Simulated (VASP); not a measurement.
Runs of VASP 6.6.1 on Ti2C. Symmetry: P-3m1, No. 164, trigonal system. Conventional cell: a = 3.025 Å, b = 3.025 Å, c = 4.838 Å, α = 90.00°, β = 90.00°, γ = 120.00°. Around Ti (site symmetry 3m) lie 3 C at 2.10 Å. C (site symmetry -3m) has 6 Ti at 2.10 Å as nearest neighbours. The cell was built by a generator and needn't be a form met in nature.

```csv
task,level,cell,k mesh,screening parameter,grid for exact exchange (PRECFOCK),mesh quality,gap on the mesh (eV),pressure (GPa),largest force (eV/Å)
single point,PBE,"atoms moved at random, drawn with an rms of 0.05 Å",10 × 10 × 6,-,-,not flagged,none,4.9,0.75
single point,"HSE(alpha, omega)",as given,5 × 5 × 3,0.15,Fast,coarse,none,2.0,0.28
single point,"HSE(alpha, omega)",as given,5 × 5 × 3,0.1,Fast,coarse,none,1.8,(b)
single point,PBE,as given,10 × 10 × 6,-,-,not flagged,none,(a),0.02
```

Alike in all rows: potentials or basis VASP PAW PBE potentials, release 64 (Ti_sv, C); no spin polarisation; cutoff (eV) 520; smearing fermi-dirac 0.05 eV.

Fill in the values left out.

(a) 6.5; (b) 0.29.

Caveats: some runs use coarse meshes; the PAW data sets were made with another functional, which shifts forces and pressure a little (some runs).

A gap of «none» marks a metal or a gap under the smearing width.

Wall-clock times with 3 atoms in the input: PBE single point (2 runs), 1.7 to 2.9 min each on one MPI rank of Intel Xeon Platinum 8259CL (Skylake/Cascade Lake); HSE(alpha single point (2 runs), 29 to 49 min each on one MPI rank of Intel Xeon Platinum 8375C (Ice Lake). Launch command: `mpirun -np 1 vasp_std > vasp.out`. Each time covers all that its run computed. The hosts were shared with other jobs.
